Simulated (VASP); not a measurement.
# PbSe (Fm-3m) in VASP: single point with PBE+D4

Aim: the single point of PbSe with PBE+D4.

Program: VASP 6.6.1. These are calculated values, not measurements. Logs are shortened: lines on timing, memory, paths and dates and some standing lists are left out, and cuts for length are marked.

**Experimental background.**

From a printed reference work, monograph, for a bulk crystal of PbSe at 300 K: band gap 0.28 eV (direct).

How close the calculation comes is told below.

## 1. The cell of the first run

Symmetry: Fm-3m, No. 225, cubic system. Conventional cell: a = 6.132 Å, b = 6.132 Å, c = 6.132 Å, α = 90.00°, β = 90.00°, γ = 90.00°. Within 4.0 Å of Pb (site symmetry m-3m) lie 6 Se at 3.07 Å. Se (site symmetry m-3m) has 6 Pb at 3.07 Å within 4.0 Å.

## 2. Single point, PBE+D4

INCAR reads:

```
SYSTEM = PbSe
ALGO = Normal
EDIFF = 1E-6
ENCUT = 500
GGA = PE
GGA_COMPAT = .FALSE.
ISIF = 2
ISMEAR = 0
IVDW = 13
LASPH = .TRUE.
LCHARG = .FALSE.
LREAL = .FALSE.
LWAVE = .FALSE.
NBANDS = 17
NELM = 120
PREC = Accurate
SIGMA = 0.01
```

KPOINTS reads:

```
k-points
0
G
  6 6 6
  0 0 0
```

POSCAR reads:

```
PbSe
1.0
    0.0000000000      3.0660417506      3.0660417506
    3.0660417506      0.0000000000      3.0660417506
    3.0660417506      3.0660417506      0.0000000000
Pb Se
1 1
Direct
    0.0000000000      0.0000000000      0.0000000000
    0.5000000000      0.5000000000      0.5000000000
```

Potentials or basis: VASP PAW PBE potentials, release 64 (Pb_d, Se).

On the command line:

```console
> cat potpaw_PBE.64/Pb_d/POTCAR potpaw_PBE.64/Se/POTCAR > POTCAR
> mpirun -np 1 vasp_std > vasp.out
```

OUTCAR:

```text
SYSTEM = PbSe
   EDIFF = 1E-6
   ENCUT = 500
   GGA = PE
   ISIF = 2
   ISMEAR = 0
   IVDW = 13
   LASPH = .TRUE.
   LREAL = .FALSE.
   NELM = 120
   PREC = Accurate

 ion  position               nearest neighbor table
   1  0.000  0.000  0.000-   2 3.07   2 3.07   2 3.07   2 3.07   2 3.07   2 3.07
   2  0.500  0.500  0.500-   1 3.07   1 3.07   1 3.07   1 3.07   1 3.07   1 3.07

  LATTYP: Found a face centered cubic cell.
 ALAT       =     6.1320835012

  Lattice vectors:

 A1 = (   0.0000000000,   3.0660417506,   3.0660417506)
 A2 = (   3.0660417506,   0.0000000000,   3.0660417506)
 A3 = (   3.0660417506,   3.0660417506,   0.0000000000)

Analysis of symmetry for initial positions (statically):
=====================================================================
 Subroutine PRICEL returns:
 Original cell was already a primitive cell.

 Routine SETGRP: Setting up the symmetry group for a
 face centered cubic supercell.

 Subroutine GETGRP returns: Found 48 space group operations
 (whereof 48 operations were pure point group operations)
 out of a pool of 48 trial point group operations.

The static configuration has the point symmetry O_h .

Analysis of symmetry for dynamics (positions and initial velocities):
=====================================================================
 Subroutine PRICEL returns:
 Original cell was already a primitive cell.

 Routine SETGRP: Setting up the symmetry group for a
 face centered cubic supercell.

 Subroutine GETGRP returns: Found 48 space group operations
 (whereof 48 operations were pure point group operations)
 out of a pool of 48 trial point group operations.

The dynamic configuration has the point symmetry O_h .

 Subroutine INISYM returns: Found 48 space group operations
 (whereof 48 operations are pure point group operations),
 and found     1 'primitive' translations

----------------------------------------------------------------------------------------

                                     Primitive cell

  volume of cell :      57.6453

  direct lattice vectors                    reciprocal lattice vectors
     0.000000000  3.066041751  3.066041751    -0.163076710  0.163076710  0.163076710
     3.066041751  0.000000000  3.066041751     0.163076710 -0.163076710  0.163076710
     3.066041751  3.066041751  0.000000000     0.163076710  0.163076710 -0.163076710

  length of vectors
     4.336037827  4.336037827  4.336037827     0.282457146  0.282457146  0.282457146

[... 70 lines left out ...]
   NELM   =    120;   NELMIN=  2; NELMDL= -5     # of ELM steps
   EDIFF  = 0.1E-05   stopping-criterion for ELM
   LREAL  =      F    real-space projection
   EDIFFG = 0.1E-04   stopping-criterion for IOM
   NSW    =      0    number of steps for IOM
   IBRION =     -1    ionic relax: 0-MD 1-quasi-New 2-CG
   NFREE  =      0    steps in history (QN), initial steepest desc. (CG)
   ISIF   =      2    stress and relaxation
   ISYM   =      2    0-nonsym 1-usesym 2-fastsym
   POTIM  = 0.5000    time-step for ionic-motion
   TEBEG  =    0.0;   TEEND  =   0.0 temperature during run
   PSTRESS=    0.0 pullay stress
   NELECT =      20.0000    total number of electrons
   NUPDOWN=      -1.0000    fix difference up-down
   EMIN   =  10.00;   EMAX   =-10.00  energy-range for DOS
   EFERMI =   0.00;   METHOD = LEGACY
   ISMEAR =     0;   SIGMA  =   0.01  broadening in eV -4-tet -1-fermi 0-gaus
   EFERMI_NEDOS =   21; number of points for ismear=-14 and -15
   IALGO  =     38    algorithm
   IMIX   =      4    mixing-type and parameters
     AMIX     =   0.40;   BMIX     =  1.00
     AMIX_MAG =   1.60;   BMIX_MAG =  1.00
  volume/ion in A,a.u.               =      28.82       194.50
  Fermi-wavevector in a.u.,A,eV,Ry     =   1.150350  2.173847 18.004668  1.323306
  Thomas-Fermi vector in A             =   2.287015
   LORBIT       =      0    0 simple, 1 ext, 2 COOP (PROOUT), +10 PAW based schemes
   GGA     = PE    functional components
   LHFCALC =     F    Hartree Fock is set to
   AEXX    =    0.0000 exact exchange contribution
   IVDW    =    13    specifies the selected vdW correction
   LEPSILON=     F    determine dielectric tensor
   LRPA    =     F    only Hartree local field effects (RPA)
 non-spin polarized calculation
 Gauss-broadening in eV      SIGMA  =   0.01
  energy-cutoff  :      500.00
  volume of cell :       57.65
 maximum number of plane-waves:      1484
   NGX = 15   NGY = 15   NGZ = 15

 number of electron      19.9999998 magnetization

 Free energy of the ion-electron system (eV)
  ---------------------------------------------------
  ext. energy  EPLUGINS =         0.00000000
  ---------------------------------------------------
  free energy    TOTEN  =        -8.18559114 eV

  energy without entropy =       -8.18559114  energy(sigma->0) =       -8.18559114

 E-fermi :   5.0488     XC(G=0):  -9.5070

 val. band max:        4.9977097962   @ k =   0.5000   0.0000   0.0000
 cond. band min:       5.3077184172   @ k =   0.5000   0.0000   0.0000
 fundamental gap:      0.3100086210
 Fermi energy:         5.0487537768

 k-point     1 :       0.0000    0.0000    0.0000
  band No.  band energies     occupation
      1     -11.8242      2.00000
      2     -11.8242      2.00000
      3     -11.8242      2.00000
      4     -11.8201      2.00000
      5     -11.8201      2.00000
      6      -8.5486      2.00000
[... 297 lines left out ...]
      4     -11.7965      2.00000
      5     -11.7804      2.00000
      6      -7.1118      2.00000
[... 9 lines left out ...]
     16      16.6472      0.00000
     17      17.6473      0.00000

------------------------ aborting loop because EDIFF is reached ----------------------------------------

  DFT-D4 for vdW energy calculation

  Edisp (eV):   -0.79436

  FORCE on cell =-STRESS in cart. coord.  units (eV):
  Direction    XX          YY          ZZ          XY          YZ          ZX
  --------------------------------------------------------------------------------------
  -------------------------------------------------------------------------------------
  Total      -0.00705    -0.00705    -0.00705    -0.00000     0.00000     0.00000
  in kB      -0.19594    -0.19594    -0.19594    -0.00000     0.00000     0.00000
  external pressure =       -0.20 kB  Pullay stress =        0.00 kB

 VOLUME and BASIS-vectors are now :
 -----------------------------------------------------------------------------
  energy-cutoff  :      500.00
  volume of cell :       57.65
      direct lattice vectors                 reciprocal lattice vectors
     0.000000000  3.066041751  3.066041751    -0.163076710  0.163076710  0.163076710
     3.066041751  0.000000000  3.066041751     0.163076710 -0.163076710  0.163076710
     3.066041751  3.066041751  0.000000000     0.163076710  0.163076710 -0.163076710

 POSITION                                       TOTAL-FORCE (eV/Angst)
 -----------------------------------------------------------------------------------
      0.00000      0.00000      0.00000        -0.000000     -0.000000     -0.000000
      3.06604      3.06604      3.06604         0.000000      0.000000      0.000000
 -----------------------------------------------------------------------------------
    total drift:                                0.000000     -0.000000     -0.000000

  FREE ENERGIE OF THE ION-ELECTRON SYSTEM (eV)
  ---------------------------------------------------
  free  energy   TOTEN  =        -8.9799527191 eV

  energy  without entropy=       -8.9799527191  energy(sigma->0) =       -8.97995272
```

OSZICAR:

```text
N       E                     dE             d eps       ncg     rms          rms(c)
DAV:   1     0.158514849958E+03    0.15851E+03   -0.93686E+03   544   0.116E+03
DAV:   2     0.288127302539E+01   -0.15563E+03   -0.15140E+03   570   0.303E+02
DAV:   3    -0.820585443915E+01   -0.11087E+02   -0.11029E+02   703   0.880E+01
DAV:   4    -0.846653559523E+01   -0.26068E+00   -0.26042E+00   694   0.154E+01
DAV:   5    -0.847573129124E+01   -0.91957E-02   -0.91952E-02   773   0.279E+00    0.276E+00
DAV:   6    -0.818709886817E+01    0.28863E+00   -0.71749E-01   806   0.574E+00    0.155E+00
DAV:   7    -0.818261178350E+01    0.44871E-02   -0.12097E-01   684   0.166E+00    0.863E-01
DAV:   8    -0.818604814316E+01   -0.34364E-02   -0.13781E-02   661   0.126E+00    0.183E-01
DAV:   9    -0.818550591343E+01    0.54223E-03   -0.29349E-03   826   0.522E-01    0.515E-02
DAV:  10    -0.818558424423E+01   -0.78331E-04   -0.22378E-04   624   0.868E-02    0.184E-02
DAV:  11    -0.818559103493E+01   -0.67907E-05   -0.48276E-05   710   0.707E-02    0.713E-03
DAV:  12    -0.818559113645E+01   -0.10152E-06   -0.26642E-06   688   0.122E-02
   1 F= -.89799527E+01 E0= -.89799527E+01  d E =-.505290E-15
```

stdout:

```text
POSCAR found type information on POSCAR PbSe
 POSCAR found :  2 types and       2 ions
 scaLAPACK will be used
 LDA part: xc-table for (Slater+PW92), standard interpolation
 POSCAR, INCAR and KPOINTS ok, starting setup
 FFT: planning ... GRIDC
 FFT: planning ... GRID_SOFT
 FFT: planning ... GRID
 WAVECAR not read
 entering main loop
```

Run time: 12 s. Hardware: 1 thread of Intel Xeon 8481C, shared host; peak memory 0.17 GiB.

Results:

```
Free energy                : -8.9800 eV
Pressure                   : 0.0 GPa
Band gap on the k mesh     : 0.31 eV
Dispersion energy per atom : -0.397 eV
```

Levels at points of the mesh, in eV from the valence-band top:
```csv
k point,band 6,band 7,band 8,band 9,band 10,band 11,band 12,band 13,band 14,band 15
"(0.00, 0.00, 0.00)",-13.55,-6.31,-1.85,-1.85,-1.85,4.71,4.71,4.71,6.53,6.53
"(0.50, 0.00, 0.00)",-12.49,-8.77,-1.45,-1.45,0.00,0.31,1.71,1.71,8.55,10.16
"(0.50, 0.50, 0.00)",-12.13,-7.37,-4.94,-3.20,-3.20,3.72,5.60,5.60,6.03,11.29
```

Caveat: spin-orbit coupling is left out, which moves the levels of the heavy elements.

## 3. Against experiment

Step 2. Against the measured gap of PbSe, 0.28 eV (direct; 300 K; a printed reference work, monograph), the calculated 0.31 eV is off by +0.03 eV. 2 values of this kind are on record (0.15 to 0.28 eV); this one was drawn at random. Spin-orbit coupling on Pb, Se is left out. The value is that of PBE+D4 on a finite k mesh, which can miss the band edges, without temperature or zero-point motion.
